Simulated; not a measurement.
Input and command of a calculation (plane waves; scalar-relativistic PAW potentials unless the input names others):

```yaml
crystal:
  lattice:
    - [3.2897602228, 0.0, 0.0]
    - [-1.6448801114, 2.8490159253, 0.0]
    - [0.0, 0.0, 23.1910440402]
  atoms:
    - { symbol: Cs, position: [0.3333333333, 0.6666666667, 0.9131918634] }
    - { symbol: Cs, position: [0.6666666667, 0.3333333333, 0.4131918634] }
    - { symbol: Cs, position: [0.6666666667, 0.3333333333, 0.0868081366] }
    - { symbol: Cs, position: [0.3333333333, 0.6666666667, 0.5868081366] }
    - { symbol: Si, position: [0.0, 0.0, 0.25] }
    - { symbol: Si, position: [0.0, 0.0, 0.75] }
    - { symbol: O, position: [0.0, 0.0, 0.5], spin: 0.62 }
    - { symbol: O, position: [0.0, 0.0, 0.0], spin: 0.62 }
    - { symbol: O, position: [0.3333333333, 0.6666666667, 0.2993678956] }
    - { symbol: O, position: [0.6666666667, 0.3333333333, 0.7993678956] }
    - { symbol: O, position: [0.6666666667, 0.3333333333, 0.7006321044] }
    - { symbol: O, position: [0.3333333333, 0.6666666667, 0.2006321044] }
basis:
  ecutwfc: 420
kpoints:
  mp_grid: { grid: [12, 12, 2] }
hamiltonian:
  xc: pbe
scf:
  occupations: { method: gaussian, width: 0.1 }
  max_iter: 75
output:
  forces: true
  eigenvalues: true
  stress: true
magnetization:
  spin_polarized: true
accuracy: 2.5
```

```bash
dft run input.yaml --threads 1 --pin off --max-ram 2560MiB --backend cpu --events-out ev --progress --plain --runs-dir out
```

Question: Will this input run?

Answer: The program refuses it, because of a value of the wrong type (accuracy: not typed → 2.5). Without that key it is accepted.

Abridged log:
```
Error: YAML parse error: error: line 34 column 1: unknown variant `2.5`, expected one of low, medium, high
  --> <input>:34:1
   |
32 | magnetization:
33 |   spin_polarized: true
34 | accuracy: 2.5
   | ^ unknown variant `2.5`, expected one of low, medium, high
```